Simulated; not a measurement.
These are results of DFT PBE, scalar-relativistic, plane waves, PAW, not measurements. Settings: cutoff 420 eV, Γ-centred meshes spaced at most about 0.3 Å⁻¹, and about 0.25 Å⁻¹ or finer for metals (2π included), Gaussian smearing. Spin is collinear in cells that carry moments; the others ran without spin or lost their moments.

All energies are static (0 K, no zero-point motion).

Question: Which of these relaxed structures of Li₃TiO₃ is the lowest in energy?
A. (parallel moments up to 0.2 μB) Space group I4mm (No. 107), tetragonal, a = 3.946 Å, c = 9.065 Å. Around Li on a site of symmetry 2mm lie 3 O at 1.99–2.09 Å, 1 O at 2.44 Å, 6 Li at 2.65–2.79 Å and 4 Ti at 2.92–3.09 Å; around Li on a site of symmetry 4mm lie 5 O at 2.00–2.05 Å, 4 Li at 2.65 Å and 4 Ti at 2.86 Å; around Ti lie 1 O at 1.88 Å, 4 O at 1.99 Å and 12 Li at 2.86–3.09 Å; O on a site of symmetry 2mm is surrounded by 2 Ti at 1.99 Å and 3 Li at 2.00–2.09 Å; 1 more site not described.
B. (parallel moments up to 0.3 μB) Space group Cm (No. 8), monoclinic, a = 5.678 Å, b = 9.490 Å, c = 3.664 Å, β = 120.8°. Around Li on a site of symmetry 1 lie 1 O at 1.95 Å, 3 O at 2.10–2.21 Å and 2 Ti at 2.73–2.84 Å; Li on a site of symmetry m is surrounded by 1 O at 1.86 Å, 2 O at 2.23 Å, 1 Ti at 2.58 Å, 2 Li at 2.90 Å and 1 Ti at 2.95 Å; Ti has 4 O at 1.83–1.95 Å and 6 Li at 2.58–2.95 Å; around O on a site of symmetry 1 lie 1 Ti at 1.83 Å, 1 Li at 1.95 Å and 3 Li at 2.10–2.23 Å; 1 more site not described.
C. (no moments) Space group Pm-3m (No. 221), cubic, a = 4.052 Å. Li is surrounded by 4 O at 2.03 Å, 4 Ti at 2.87 Å and 8 Li at 2.87 Å; around Ti lie 6 O at 2.03 Å and 12 Li at 2.87 Å; O has 2 Ti at 2.03 Å and 4 Li at 2.03 Å.

Answer: C. The next of these, A, lies 24 meV/atom higher. Counting O atoms around Li and Ti (those within 1.25 times the shortest such distance or 1.15 times the sum of covalent radii, 1.27 where that leaves under three; a plus sign parts nearer from farther groups; a slash parts the counts of unlike sites): C has Li 4, Ti 6; A has Li 3+1/5, Ti 5; B has Li 1+2/4, Ti 4. All come from invented guesses.

For metals, differences of a few meV/atom aren't resolved. The magnetic state reached may not be the lowest. Cells relaxed within their symmetry can be saddle points. Some types were kept out of the candidates beforehand, so the set may lack a known form.
